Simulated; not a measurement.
All numbers below come from DFT PBE, scalar-relativistic, plane waves, PAW. All cells share a 420 eV cutoff and Γ-centred k meshes spaced about 0.3 Å⁻¹ or finer (0.25 for metals, 2π included). No spin polarisation.

This relaxed KH2Cl3 cell comes from a structure search over trial cells.

```yaml
crystal:
  lattice:
    - [-2.35751, 5.22461, 3.12273]
    - [2.35751, -5.22461, 3.12273]
    - [2.35751, 5.22461, -3.12273]
  atoms:
    - { symbol: K, position: [0.54814, 0.04814, 0.50000] }
    - { symbol: H, position: [0.21893, 0.10479, 0.11414] }
    - { symbol: H, position: [0.99065, 0.10479, 0.88586] }
    - { symbol: Cl, position: [0.47746, 0.29058, 0.18688] }
    - { symbol: Cl, position: [0.10370, 0.29058, 0.81312] }
    - { symbol: Cl, position: [0.87912, 0.87912, 0.00000] }
```

Q: Is this structure dynamically stable?

A: As far as tested, yes. The phonons on a 2×2×2 q mesh of the computed 6-atom cell show no imaginary mode. After random moves of the atoms it relaxes back. The optical modes at Γ run from 43 to 1857 cm⁻¹ without the long-range field that lifts LO modes in polar insulators, and the highest mode on the mesh lies at 1991 cm⁻¹. K is surrounded by 2 Cl at 3.14 Å and 6 Cl at 3.46–3.61 Å; H has 1 Cl at 1.39 Å and 1 Cl at 1.85 Å; Cl on a site of symmetry m is surrounded by 1 H at 1.39 Å, 1 Cl at 3.23 Å, 1 H at 3.35 Å and 3 K at 3.46–3.61 Å; around Cl on a site of symmetry mm2 lie 2 H at 1.85 Å and 2 K at 3.14 Å.

Wall times, where recorded: PBE cell relaxation (6 atoms), 83 s on one thread; PBE phonon run, 11 min on 3 threads. They ran on Intel Xeon Platinum 8488C (Sapphire Rapids). Launch command of the longer: `dft run input.yaml --threads 3 --pin off --max-ram 7680MiB --backend cpu --events-out ev --progress --plain --runs-dir out`. This isn't a like-for-like benchmark. The hosts were shared, so the times are rough. The program was a development build.
